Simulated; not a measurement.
# Notes on K₂OsBr₄O₂

```
Os O K Br
1.0
    -3.62692    3.62692    4.54014
     3.62692   -3.62692    4.54014
     3.62692    3.62692   -4.54014
Os O K Br
1 2 2 4
Direct
  0.00000 0.00000 0.00000
  0.21200 0.21200 0.00000
  0.78800 0.78800 0.00000
  0.75000 0.25000 0.50000
  0.25000 0.75000 0.50000
  0.23000 0.23000 0.46000
  0.23000 0.77000 0.00000
  0.77000 0.77000 0.54000
  0.77000 0.23000 0.00000
```

Level: r2SCAN, no spin polarisation; 500 eV; 5×5×5 Γ-centred mesh; fermi-dirac occupations (width 0.0145 eV); the program, fixed geometry.

(1) Describe some of the short contacts.

(2) What does the stress say?

(3) How is the charge shared?

(4) Where is the largest force?

(5) Is there a gap, and of what kind?

Origin: a known structure type with other elements, at an estimated volume, so it need not be a known compound. Caveats: no spin-orbit coupling, which can shift this gap by tenths of an eV; atoms or cell far from equilibrium.

Results:

(1) Os–O at 1.93 Å: least valence density 1.11 e/Å³ and ELF 0.31 there. K–Br at 3.43 Å: least valence density 0.05 e/Å³ and ELF 0.02 there, a closed-shell (ionic or weak) contact. K–O at 3.64 Å: least valence density 0.02 e/Å³ and ELF 0.00 there, so no covalent bond. Br–Os at 2.36 Å is left out, since its least density falls inside a PAW sphere. These are pseudo-fields; inside the PAW spheres they differ from the all-electron ones.

(2) The pressure is 1.3 GPa (compression positive), so with the atoms held at these fractions the cell would first expand; the forces are large, so a full relaxation may end otherwise. The principal stresses -13.3, 8.7, 8.7 GPa differ, so its shape would change too.

(3) Bader charges in e: K +0.87, Os +1.73, Br -0.48, O -0.78. In the mean Os gives up most and O takes most.

(4) The largest is on O3 (and as large on other atoms): 5.09 eV/Å, components (0.00, 0.00, 5.09). It makes 0° with the line to a nearest neighbour, Os1 at 1.93 Å, pointing towards it.

(5) The gap is 0.65 eV, direct at the points sampled. A semilocal functional usually gives too small a gap.

The run behind this (9 atoms in its input) took 3.9 min of wall time on one thread (processor not recorded). The program was a development build.
